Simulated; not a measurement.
# ThSi2 (I4_1/amd): a single-point run

Wanted: a converged single-point run for ThSi2 (I4_1/amd), and a check of what comes out. The structure is shown as the input types it.

Computed with an electronic-structure code (Kohn-Sham DFT, with the functional, basis and potentials that each input names, unless a step's input says otherwise).

7 further runs of the same task are left out: 7 set aside as unsound or not needed.

### Step 1. The system as given

Symmetry: I4_1/amd, No. 141, tetragonal system. The conventional cell has a = 4.119 Å, b = 4.119 Å, c = 14.395 Å, α = 90.00°, β = 90.00°, γ = 90.00°. Around Th (site symmetry -4m2) lie 12 Si at 3.15 to 3.16 Å. Si (site symmetry 2mm) is surrounded by 3 Si at 2.39 to 2.40 Å and 6 Th at 3.15 to 3.16 Å.

Structure file:

```cif
data_structure
_symmetry_space_group_name_H-M 'P 1'
_symmetry_Int_Tables_number 1
_cell_length_a 7.7646
_cell_length_b 7.7646
_cell_length_c 7.7646
_cell_angle_alpha 149.238
_cell_angle_beta 149.238
_cell_angle_gamma 44.061
_cell_volume 122.11
loop_
_atom_site_label
_atom_site_type_symbol
_atom_site_fract_x
_atom_site_fract_y
_atom_site_fract_z
_atom_site_occupancy
Th1 Th 0.00000 0.00000 0.00000 1
Th2 Th 0.75000 0.25000 0.50000 1
Si1 Si 0.41681 0.41681 0.00000 1
Si2 Si 0.16681 0.66681 0.50000 1
Si3 Si 0.33319 0.83319 0.50000 1
Si4 Si 0.58319 0.58319 0.00000 1
```

### Step 2. The run

input.yaml

```yaml
crystal:
  lattice:
    - [-2.059459261804, 2.059459261804, 7.197670177258]
    - [2.059459261804, -2.059459261804, 7.197670177258]
    - [2.059459261804, 2.059459261804, -7.197670177258]
  atoms:
    - { symbol: Th, position: [-3.023011151513e-20, -3.023011151513e-20, 8.168637465205e-35] }
    - { symbol: Th, position: [0.75, 0.25, 0.5] }
    - { symbol: Si, position: [0.4168105007822, 0.4168105007822, -7.087556472684e-34] }
    - { symbol: Si, position: [0.1668105007822, 0.6668105007822, 0.5] }
    - { symbol: Si, position: [0.3331894992178, 0.8331894992178, 0.5] }
    - { symbol: Si, position: [0.5831894992178, 0.5831894992178, 5.44825665544e-34] }
basis:
  ecutwfc: 420
  ecutrho_ratio: 4
kpoints:
  mp_grid: { grid: [8, 8, 8] }
hamiltonian:
  xcs: pbe
scf:
  occupations: { method: gaussian, width: 0.05 }
  max_iter: 75
output:
  forces: true
  stress: true
```

On the command line:

```console
$ dft run input.yaml --threads 8 --pin off --max-ram 12288MiB --backend cpu --events-out ev --progress --plain --runs-dir out
```

**Question.** How will this run end, and is anything wrong with its input?

The program refused the input before any cycle. Its message: «line 19 column 3: unknown field `xcs`, expected one of xc, dispersion, noncollinear_xc, pseudopotentials, hubbard, deformation_potential_offset, ...»

Look at the input: hamiltonian.xcs is pbe. The parser met a name that isn't among its keywords: a slip in spelling.

Fix: write the keyword in its listed form.
